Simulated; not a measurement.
**How an unstable PdAu2 structure lowers its energy**

These are results of an electronic-structure code, DFT PBE, scalar-relativistic, plane waves, PAW, not measurements. Settings: cutoff 420 eV, Γ-centred meshes no coarser than 0.19 Å⁻¹ for metals and 0.3 Å⁻¹ for insulators (2π included), Gaussian smearing.

The start was the cubic Laves (C15) type (Fd-3m, No. 227), relaxed within its symmetry. A cell of 6 atoms (1 times the primitive one) was then disturbed at random, relaxed without symmetry and relaxed once more on a fine mesh. For metals, differences of a few meV/atom aren't resolved. Spin–orbit coupling is left out.

Before:

Space group Fd-3m:1 (No. 227). a = 7.632 Å, b = 7.632 Å, c = 7.632 Å, α = 90.00°, β = 90.00°, γ = 90.00°
```csv
atom,site,symmetry,x,y,z
Pd,8b,-43m,0.0000,0.0000,0.5000
Au,16c,.-3m,0.1250,0.1250,0.1250
```

After:

Space group R32:H (No. 155). a = 4.974 Å, b = 4.974 Å, c = 14.330 Å, α = 90.00°, β = 90.00°, γ = 120.00°
```
atom site symmetry x y z
  Pd    6c        3.  0.3333  0.6667  0.8334
  Au    9d        .2  0.0000  0.6686  0.0000
  Au    3b        32  0.6667  0.3333  0.8333
```

Question: Is this a distortion of the same structure or a reconstruction, and what lowers the energy?

Answer: A reconstruction, from Fd-3m (No. 227) to R32 (No. 155). Pd–Pd bonds form, at 2.87 Å where the closest pair was 3.30 Å apart; Au–Pd bonds form, at 2.87 Å where the closest pair was 3.16 Å apart; each Au has on average 7.5 Au contacts in place of 6, longer on average (2.70 → 2.89 Å).

Question: What does it gain?

Answer: 231 meV/atom, with the volume going from 18.52 to 17.06 Å³/atom. Against the elements the energy goes from 0.17 to -0.06 eV/atom.

Cost: 4 runs of about 21 core-minutes in all, on Intel Xeon Platinum 8375C (Ice Lake) (shared hosts).